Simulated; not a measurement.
A plane-wave DFT run (scalar-relativistic PAW potentials unless the input names others): input and command.

```yaml
crystal:
  lattice:
    - [5.9411527826, 0.0, 0.0]
    - [0.0, 5.9411527826, 0.0]
    - [0.0, 0.0, 5.9411527826]
  atoms:
    - { symbol: "Y", position: [0.0, 0.0, 0.0] }
    - { symbol: Ga, position: [0.5, 0.5, 0.1940938667] }
    - { symbol: Ga, position: [0.5, 0.5, 0.8059061333] }
    - { symbol: Ga, position: [0.1940938667, 0.5, 0.5] }
    - { symbol: Ga, position: [0.8059061333, 0.5, 0.5] }
    - { symbol: Ga, position: [0.5, 0.1940938667, 0.5] }
    - { symbol: Ga, position: [0.5, 0.8059061333, 0.5] }
kpoints:
  mp_grid: { grid: [4, 4, 4] }
hamiltonian:
  xc: pbe
  pseudopotentials: { kind: nc, accuracy: standard }
scf:
  occupations: { method: gaussian, width: 0.1 }
output:
  forces: true
  eigenvalues: true
  stress: true
```

```bash
dft run input.yaml --threads 1 --pin off --max-ram 2560MiB --backend cpu --events-out ev --progress --plain --runs-dir out
```

Abridged log:
```
Pseudopotentials: kind: nc
Pseudopotential: Y, nc, valence charge 11, recommended cutoff 979.609905 eV (normal), Y.nc.paw (PseudoDojo's, or run here from an input of PseudoDojo's; its table is named by hamiltonian.pseudopotentials.accuracy)
Pseudopotential: Ga, nc, valence charge 13, recommended cutoff 1088.45545 eV (normal), Ga.nc.paw (PseudoDojo's, or run here from an input of PseudoDojo's; its table is named by hamiltonian.pseudopotentials.accuracy)
Functional definition: PBE
Crystal: 7 atoms, lattice volume = 209.707 Å³
Basis set: ecut = 1088.45545 eV, 17071 PW (Γ), exchange–correlation on 128×128×128 points (8 copies of the dense FFT grid, shifted against one another)
Bands: 54, of which v1, the nominal top of the filled ones, is band 45 counted from 1 (44 counted from 0)
Symmetry: 48 space group operations
Space group: Pm-3m (ITA 221), of the structure as read, at distance tolerance 5.9e-5 Å
k-points: 10 of 64
Initial density: superposition of atomic densities (chi_scale 0.1, normalization cell, long waves kept (reshape's long-wave potential 0.02 eV rms))
Initial wavefunctions: pseudopotential atomic-orbital guess
Functional: x = pbe(κ = 0.804, μ = 0.21951497), c = pbe(β = 0.06672455)
SCF iter   1: F=—  HF=-13593.551382 eV  |F-HF|=—  |Δ(HF+E_count)|=         —  Δρ=3.27e-2  dr2=3.93e0  ethr=3.10e-3  ⟨swp⟩=6.1  Hψ=1906  notcnv=0
SCF iter   2: F=—  HF=-13592.667232 eV  |F-HF|=—  |Δ(HF+E_count)|=   8.84e-1  Δρ=1.68e-2  dr2=3.85e-1  ethr=3.10e-3  ⟨swp⟩=2.8  Hψ=1121  notcnv=0  defer=25
SCF iter   3: F=—  HF=-13592.598416 eV  |F-HF|=—  |Δ(HF+E_count)|=   6.88e-2  Δρ=7.69e-3  dr2=5.95e-2  ethr=4.32e-4  ⟨swp⟩=2.0  Hψ=990  notcnv=0  defer=25
SCF iter   4: F=—  HF=-13592.575587 eV  |F-HF|=—  |Δ(HF+E_count)|=   2.28e-2  Δρ=9.14e-4  dr2=1.87e-3  ethr=6.69e-5  ⟨swp⟩=2.1  Hψ=875  notcnv=0  defer=25
SCF iter   5: F=—  HF=-13592.576137 eV  |F-HF|=—  |Δ(HF+E_count)|=   5.50e-4  Δρ=3.78e-4  dr2=3.28e-4  ethr=2.10e-6  ⟨swp⟩=2.0  Hψ=921  notcnv=0  defer=25
SCF iter   6: F=—  HF=-13592.576108 eV  |F-HF|=—  |Δ(HF+E_count)|=   2.86e-5  Δρ=1.15e-4  dr2=2.83e-5  ethr=3.69e-7  ⟨swp⟩=2.0  Hψ=917  notcnv=0  defer=25
SCF iter   7: F=—  HF=-13592.576762 eV  |F-HF|=—  |Δ(HF+E_count)|=   6.54e-4  Δρ=2.22e-5  dr2=1.31e-6  ethr=3.18e-8  ⟨swp⟩=2.0  Hψ=979  notcnv=0  defer=25
SCF iter   8: F=-13592.576763 eV  HF=-13592.576763 eV  |F-HF|=1.91e-9  |Δ(HF+E_count)|=   2.11e-7  Δρ=3.76e-6  dr2=3.03e-8  ethr=1.12e-10  ⟨swp⟩=10.7  Hψ=2977  notcnv=0
SCF 1 converged in 8 iterations: F = -13592.576763 eV  dr2 = 3.03e-8
SCF converged after 8 iterations
Free energy (F): -13592.576763 eV
Harris-Foulkes:  -13592.576763 eV  (|F-HF|=1.91e-9)
Internal energy: -13592.559952 eV  (E = F + TS)
E sigma→0 (E₀):  -13592.568357 eV
Entropy (-TS):   -0.016811 eV (-2.402 meV/atom)
Fermi energy:    6.467738 eV
--- Forces (eV/Å), atoms counted from 1 ---
  atom   1  Y      0.00000000     0.00000000     0.00000000
  atom   2  Ga     0.00000000     0.00000000    -0.09204651
  atom   3  Ga     0.00000000     0.00000000     0.09204651
  atom   4  Ga    -0.09204651     0.00000000     0.00000000
  atom   5  Ga     0.09204651     0.00000000     0.00000000
  atom   6  Ga     0.00000000    -0.09204651     0.00000000
  atom   7  Ga     0.00000000     0.09204651     0.00000000
--- Stress (GPa, compression-positive) ---
       -0.125646       0.000000       0.000000
        0.000000      -0.125646       0.000000
        0.000000       0.000000      -0.125646
  P = ⅓ Tr σ = -0.1256 GPa (-1.256 kbar)
```

Apart from outputs, empty bands and the relaxation, which only the reference makes, the input differs from a reference run on usual settings in hamiltonian.pseudopotentials: not typed → {"kind": "nc", "accuracy": "standard"}; kpoints.mp_grid.grid: [6, 6, 6] → [4, 4, 4]; basis.ecutwfc: 420 → not typed. The reference, at the same geometry, ended its own course with pressure 0.00 GPa, largest force 0.001 eV/Å, no gap on the mesh. This run converged in 8 SCF iterations with a total energy on another zero, pressure -0.13 GPa, largest force 0.092 eV/Å, no gap on the mesh. Its k mesh is looser than usual. The Hamiltonian differs as well, so the change in the result can't be put down to that alone.

The run took 25 s on 1 thread of Arm Neoverse V1 (shared host), peak memory 0.76 GiB.